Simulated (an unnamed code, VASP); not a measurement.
## BP: VASP beside the unnamed code

Contents of INCAR:

```
  ALGO = Normal
  EDIFF = 1E-6
  EDIFFG = -0.04
  ENCUT = 600
  GGA = PE
  IBRION = 2
  ISIF = 3
  ISMEAR = 0
  LASPH = T
  LCHARG = F
  LREAL = F
  LWAVE = F
  NELM = 100
  NSW = 90
  PREC = Accurate
  SIGMA = 0.1
```

Contents of KPOINTS:

```
k-points
0
Gamma
  6 6 6
```

File POSCAR:

```
BP
1.0
    3.0281818700      0.0000000000      0.0000000000
    0.0000000000      3.0281818700      0.0000000000
    0.0000000000      0.0000000000      3.0281818700
B P
1 1
Direct
    0.0000000000      0.0000000000      0.0000000000
    0.5000000000      0.5000000000      0.5000000000
```

Input for the unnamed code:

```yaml
crystal:
  lattice:
    - [3.02818187, 0.0, 0.0]
    - [0.0, 3.02818187, 0.0]
    - [0.0, 0.0, 3.02818187]
  atoms:
    - { symbol: B, position: [0.0, 0.0, 0.0] }
    - { symbol: P, position: [0.5, 0.5, 0.5] }
basis:
  ecutwfc: 420
kpoints:
  mp_grid: { grid: [6, 6, 6] }
hamiltonian:
  xc: pbe
scf:
  occupations: { method: gaussian, width: 0.1 }
  lower_state_search: "off"
output:
  forces: true
  stress: true
  eigenvalues: true
relax:
  adjacent_minimum: "off"
  f_tol: 0.04
  max_steps: 70
  cell: { stress_tol: 0.4 }
```

Change from the starting cell: species swapped into the HoIr type (Pm-3m, No. 221).

Alike in both runs: task relaxation of cell and atoms; functional PBE; k mesh 6 × 6 × 6; occupations gaussian, width 0.1 eV; no spin polarisation.

|  | VASP | unnamed code |
| --- | --- | --- |
| version | VASP 6.6.1 | unnamed code |
| potentials or method | VASP PAW PBE potentials, release 64 (B, P) | scalar-relativistic, plane waves, PAW |
| plane-wave cutoff (eV) | 600 | 420 |
| valence electrons in the cell | 8 | 8 |

```csv
,VASP,unnamed code,unnamed code less VASP
"gap on the k mesh at the Fermi level, each at its own relaxed structure (eV)",none,none,-
relaxed volume (Å³/atom),10.18,10.21,+0.027
relaxed cell length with the largest relative difference (Å),2.730,2.733,+0.0025
energy change over the relaxation (meV/atom),-315,-313,+2.5
```

A gap of «none» marks a metal or a gap that the smearing closes.

Caveats: the volume moved by over 15 % (VASP); the bands computed are all filled at some k points, so no gap is given.

Time and hardware:

- unnamed code: 2.8 s of wall time on 1 thread of an Intel Xeon Platinum 8259CL (Skylake/Cascade Lake), started by `dft run input.yaml --threads 1 --pin off --max-ram 2048MiB --backend cpu --events-out ev --progress --plain --runs-dir out`.

Each time is that of a single run on a host shared with other jobs, which can slow it. The unnamed code's time covers its whole relaxation, of 4 steps. The unnamed code was a development build.
